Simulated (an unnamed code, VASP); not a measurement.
**Two plane-wave programs on Ni3O**

```
Ni O
1.0
     3.73813    0.00000    0.00000
     0.00000    3.73813    0.00000
     0.00000    0.00000    3.73813
Ni O
3 1
Cartesian
  1.8691 0.0000 0.0000
  0.0000 1.8691 0.0000
  0.0000 0.0000 1.8691
  0.0000 0.0000 0.0000
```

Alike in both runs: functional PBE; k mesh 12 × 12 × 12; occupations gaussian, width 0.1 eV; no spin polarisation.

The unnamed code relaxed the structure, and its values are those at the end. VASP's run is a single point on that final structure, the one shown.

```csv
,VASP,unnamed code
version,VASP 6.6.1,unnamed code
potentials or method,"VASP PAW PBE potentials, release 64 (Ni, O)","scalar-relativistic, plane waves, PAW"
plane-wave cutoff (eV),520,420
valence electrons in the cell,36,60
```

|  | VASP | unnamed code | unnamed code less VASP |
| --- | --- | --- | --- |
| gap on the k mesh at the Fermi level (eV) | none | none | - |
| pressure (GPa) | 0.6 | 0.0 | -0.60 |

A gap of «none» marks a metal or a gap that the smearing closes. With one functional, cell and mesh, what is left measures potentials, basis and numerics. The two sets of potentials don't hold the same shells in valence.

Caveats: the run has no spin polarisation; semilocal functionals often make such compounds metallic where correlation or magnetic order opens a gap, which also shifts bond lengths. Spin polarisation is off, so any magnetic state and its effect on volume and gap are missing.

Run times:

|  | unnamed code | VASP |
| --- | --- | --- |
| wall time | 55 s | not given |
| run on | 1 thread | 1 core |
| processor | Intel Xeon at 2.5 GHz (Skylake/Cascade Lake) | Intel Xeon 6975P-C (Granite Rapids) |
| launch command | `dft run input.yaml --threads 1 --pin off --max-ram 2560MiB --backend cpu --events-out ev --progress --plain --runs-dir out` | `mpirun -np 1 vasp_std > vasp.out` |

Each run was timed once on a shared host, so it is rough. The unnamed code's time covers its whole relaxation, of 3 steps. The unnamed code was a development build.
